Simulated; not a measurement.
This Sn3GeO8 structure is the end of a relaxation. The cell was found from a structure generator's guess, not taken from experiment.

Computed with DFT PBE, scalar-relativistic, plane waves, PAW. Cutoff 420 eV, Γ-centred mesh, Gaussian smearing, no spin polarisation.

```cif
data_structure
_symmetry_space_group_name_H-M 'P 1'
_symmetry_Int_Tables_number 1
_cell_length_a 5.7037
_cell_length_b 5.7037
_cell_length_c 5.7037
_cell_angle_alpha 112.809
_cell_angle_beta 107.935
_cell_angle_gamma 107.722
_cell_volume 142.47
loop_
_atom_site_label
_atom_site_type_symbol
_atom_site_fract_x
_atom_site_fract_y
_atom_site_fract_z
_atom_site_occupancy
Sn1 Sn 0.00000 0.50000 0.50000 1
Sn2 Sn 0.50000 0.25070 0.75070 1
Sn3 Sn 0.50000 0.74930 0.24930 1
Ge1 Ge 0.00000 0.00000 0.00000 1
O1 O 0.70140 0.00000 0.70140 1
O2 O 0.69661 0.50000 0.19662 1
O3 O 0.18676 0.95384 0.76708 1
O4 O 0.18676 0.41968 0.23292 1
O5 O 0.29860 0.00000 0.29860 1
O6 O 0.30339 0.50000 0.80339 1
O7 O 0.81324 0.58032 0.76708 1
O8 O 0.81324 0.04616 0.23292 1
```

Formation energies are uncorrected and refer to the elements' standard structures at the same level (O₂ as a molecule). The references include grey tin.

(1) Find its symmetry and describe it.

(2) What is its formation energy per atom?

(3) Is it a metal?

## Answers

(1) Immm (No. 71), with Sn and Ge ordered on rutile sites. Conventional cell: a = 6.312 Å, b = 6.710 Å, c = 6.727 Å. Sn on a site of symmetry mmm has 6 O at 2.04–2.10 Å; Sn on a site of symmetry 2mm has 6 O at 2.05–2.11 Å; around Ge lie 6 O at 1.93–2.00 Å; O on a site of symmetry m2m has 1 Ge at 2.00 Å and 2 Sn at 2.08 Å; 2 more sites not described.

(2) −1.574 eV/atom. Whether it is stable depends on the other phases of the system, which aren't compared here.

(3) No, the gap on the 6×6×6 mesh is 0.67 eV.

The last run used a 6×6×6 mesh for its 12-atom cell and Gaussian smearing of 0.02 eV. Kohn–Sham gaps at this level usually fall short of measured ones. A later test with randomly moved atoms came back to the same energy, though modes that don't fit the test's cell weren't probed.

Wall-clock times with 12 atoms in the input, where recorded: PBE single point, 4.7 s; PBE cell relaxation, 29 s. They ran on 4 threads of Arm Neoverse N1. Launch command: `dft run input.yaml --threads 4 --pin off --max-ram 8192MiB --backend cpu --events-out ev --progress --plain --runs-dir out`. This isn't a like-for-like benchmark. The hosts were shared, so the times are rough. The program was a development build.
